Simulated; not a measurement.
In4BiN3, ordered on the zincblende lattice (P-43m) with 8 atoms a cell, relaxed with r2SCAN. It is cubic, P-43m (No. 215); conventional cell a = 5.432 Å, 20.03 Å³ an atom. Around N lie 4 In at 2.26 Å; around In lie 3 N at 2.26 Å and 1 Bi at 2.68 Å; around Bi lie 4 In at 2.68 Å.

```cif
data_structure
_symmetry_space_group_name_H-M 'P 1'
_symmetry_Int_Tables_number 1
_cell_length_a 5.4318
_cell_length_b 5.4318
_cell_length_c 5.4318
_cell_angle_alpha 90.000
_cell_angle_beta 90.000
_cell_angle_gamma 90.000
_cell_volume 160.26
loop_
_atom_site_label
_atom_site_type_symbol
_atom_site_fract_x
_atom_site_fract_y
_atom_site_fract_z
_atom_site_occupancy
N1 N 0.50000 0.00000 0.00000 1
In1 In 0.21486 0.78514 0.78514 1
N2 N 0.00000 0.50000 0.00000 1
In2 In 0.78514 0.21486 0.78514 1
N3 N 0.00000 0.00000 0.50000 1
In3 In 0.78514 0.78514 0.21486 1
Bi1 Bi 0.50000 0.50000 0.50000 1
In4 In 0.21486 0.21486 0.21486 1
```

The questions ask for values computed with an electronic-structure code on this geometry. No magnetic order. The prototype was imposed, so other structures may be more stable.

Q: Is there a gap with PBE, and of what kind?

A: PBE gives no gap: the lowest nominally empty band dips 0.33 eV below the top of the last filled one (its bottom at Γ–X (0.50 of the way from Γ), the top at Γ), so the cell is a metal or semimetal at this level.

Q: How does the gap change from PBE to PBE+SOC (6×6×6)?

A: With PBE+SOC the bands overlap by 0.33 eV (counted from 1, band 82 peaks at Γ and band 83 bottoms out at Γ–X (0.50 of the way from Γ)): no gap.

Q: How does the gap change from PBE to r2SCAN (6×6×6)?

A: With r2SCAN the bands overlap by 0.28 eV (counted from 1, band 41 peaks at Γ and band 42 bottoms out at Γ–X (0.50 of the way from Γ)): no gap.

Only the levels marked +SOC include spin-orbit coupling.

Where an edge lies off the special points, it is a point of the mesh or the k point where a search put PBE's edge or least direct gap, reused for the other functionals, whose own edges may lie a little apart.

Timing: 5 timed runs behind this (inputs of 8 atoms) needed 4.4 to 34 s of wall time each (median 14 s), on 2 threads of AMD EPYC 7R13 (Zen 3), plus one NVIDIA H100 GPU for one of the runs. Among them: r2SCAN single point, 13 s on 2 threads; PBE band structure, 14 s on 2 threads; PBE relaxation, 20 s on 2 threads; r2SCAN relaxation, 34 s on 2 threads. Launch command of the longest: `dft run input.yaml --threads 2 --pin off --max-ram 20275MiB --backend cpu --events-out ev --progress --plain --runs-dir out`. This isn't a like-for-like benchmark. The hosts were shared with other jobs. The program was a development build.
